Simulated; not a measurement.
# EuGa4 (BaAl4 type): equation of state

An exercise on one series of results from a longer session: the logs are not shown, and one member is left open.

Method: DFT PBE+U (U_eff = 6 eV on Eu 4f), scalar-relativistic, plane waves, PAW.

4 further runs of the same task are left out: 4 that didn't finish.

## The starting structure

The structure is tetragonal, space group I4/mmm (No. 139). The conventional cell has a = 4.441 Å, b = 4.441 Å, c = 10.778 Å, α = 90.00°, β = 90.00°, γ = 90.00°. Eu (site symmetry 4/mmm) has 16 Ga at 3.38 to 3.49 Å as nearest neighbours. Ga (site symmetry -4m2) has 4 Ga at 2.64 Å as nearest neighbours. Ga (site symmetry 4mm) has 5 Ga at 2.52 to 2.64 Å as nearest neighbours.

Coordinates:

```
Eu Ga
1.0
    -2.22041    2.22041    5.38917
     2.22041   -2.22041    5.38917
     2.22041    2.22041   -5.38917
Eu Ga
1 4
Direct
  0.00000 0.00000 0.00000
  0.75000 0.25000 0.50000
  0.25000 0.75000 0.50000
  0.38322 0.38322 0.00000
  0.61678 0.61678 0.00000
```

An earlier run at PBE+U (U_eff = 6 eV on Eu 4f) left this cell at 21.256 Å³/atom and 0.00 GPa (8×8×8 mesh).

Volume factors to run: 0.980, 1.020, 0.960, 1.040, 1.070, 1.100, 0.945.

The first run:

File input.yaml:

```yaml
crystal:
  lattice:
    - [-2.2055066443, 2.2055066443, 5.3530047011]
    - [2.2055066443, -2.2055066443, 5.3530047011]
    - [2.2055066443, 2.2055066443, -5.3530047011]
  atoms:
    - { symbol: Eu, position: [0.0, 0.0, 0.0], spin: 7.65 }
    - { symbol: Ga, position: [0.75, 0.25, 0.5] }
    - { symbol: Ga, position: [0.25, 0.75, 0.5] }
    - { symbol: Ga, position: [0.3832234628, 0.3832234628, 0.0] }
    - { symbol: Ga, position: [0.6167765372, 0.6167765372, 0.0] }
basis:
  ecutwfc: 420
  ecutrho_ratio: 4
kpoints:
  mp_grid: { grid: [8, 8, 8] }
hamiltonian:
  xc: pbe
  hubbard:
    sites:
      - { species: Eu, l: f, u_eff: 6.0, starting_ns: start.occupation_matrices }
    ns_hold: { iters: 6 }
scf:
  occupations: { method: gaussian, width: 0.05 }
  lower_state_search: "off"
output:
  forces: true
  stress: true
  eigenvalues: true
  populations: true
magnetization:
  spin_polarized: true
relax:
  f_tol: 0.01
  max_steps: 40
  cell: { stress_tol: 0.1, fix: [volume] }
```

The open shells start from the occupation matrices of the run at the neighbouring geometry (file start.occupation_matrices).

On the command line:

```
> dft run input.yaml --threads 4 --pin off --max-ram 7168MiB --backend cpu --events-out ev --progress --plain --runs-dir out
```

Among the steps run: Scaling the volume by 0.980; Volume × 1.020; Scaling the volume by 0.960; At 1.040 of the relaxed volume; Volume × 1.070; Volume × 1.100; Volume × 0.945.

One table of the session follows, with a row left open; its other results are not shown here.

It belongs to the step «The fit». 

```
volume (Å³/atom)  energy (meV/atom)  pressure (GPa)  moment of atom 1 (μB)
          20.087              11.46            3.31                   6.94
          20.406               5.88            2.30                   6.94
          20.831               1.40            1.09                   6.95
          21.256               0.00            0.00                   6.95
          21.681               1.33           -0.95                   6.96
          22.106               5.00           -1.76                   6.96
          22.744                  ?               ?                      ?
          23.381              26.67           -3.58                   6.98
```

Q: Estimate the row for volume (Å³/atom) = 22.744 from the others.

Worked estimate for «energy (meV/atom)». A straight line through the neighbours (22.106, 5.00) and (23.381, 26.67) gives 5.00 + (26.67 − 5.00) × (22.744 − 22.106) / (23.381 − 22.106) = 15.84; a parabola fitted to 3 rows on both sides gives 13.84.

The run gave: energy (meV/atom): 14.07; pressure (GPa): -2.77; moment of atom 1 (μB): 6.97. In «energy (meV/atom)» the line misses by +1.77 and the parabola by -0.23.

Caveats from the session: Warnings in the runs' records: filled band counts differ across k points, stability check not made.

Timing: 8 of the runs behind this (inputs of 5 atoms) needed 36 to 74 s of wall time each (median 41 s), on 4 threads of Arm Neoverse V2. The hosts were shared with other jobs. The program was a development build.
